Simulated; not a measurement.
**Relaxing titanium (beta-Sn type)**

Computed with DFT, r2SCAN, plane waves (500 eV) with PAW, scalar-relativistic. (PAW data from PBE, frozen cores regenerated.)

k-point mesh 13×13×9, Fermi-Dirac smearing 0.05 eV, starting moments 1.00 ×2 μB. Cell and atoms relax.

Starting structure:

```
Ti
1.0
    -2.57022    2.57022    1.40334
     2.57022   -2.57022    1.40334
     2.57022    2.57022   -1.40334
Ti
2
Direct
  0.00000 0.00000 0.00000
  0.75000 0.25000 0.50000
```

Question: What cell does the relaxation end in?

Answer: Fddd (spin ignored) with a = 2.750 Å, b = 5.357 Å, c = 9.596 Å; 17.67 Å³ per atom against 18.54 at the start (-4.7 %).

The cell has left the beta-Sn structure type; it ends in Fddd.

Question: How much energy does the relaxation gain?

Answer: 306.8 meV per atom.

The k-point mesh keeps fewer symmetry operations than the starting structure has, so the cell can leave it.

Question: Which magnetic state does it end in?

Answer: ferromagnetic, net 1.03 μB per atom; moments 0.75 ×2 μB.

Cost: the r2SCAN relaxation behind this (2 atoms in its input) needed 12 min of wall time on 2 threads of Intel Xeon Platinum 8259CL (Skylake/Cascade Lake), with a peak memory of 1 GiB. The host was shared with other jobs. The program was a development build.
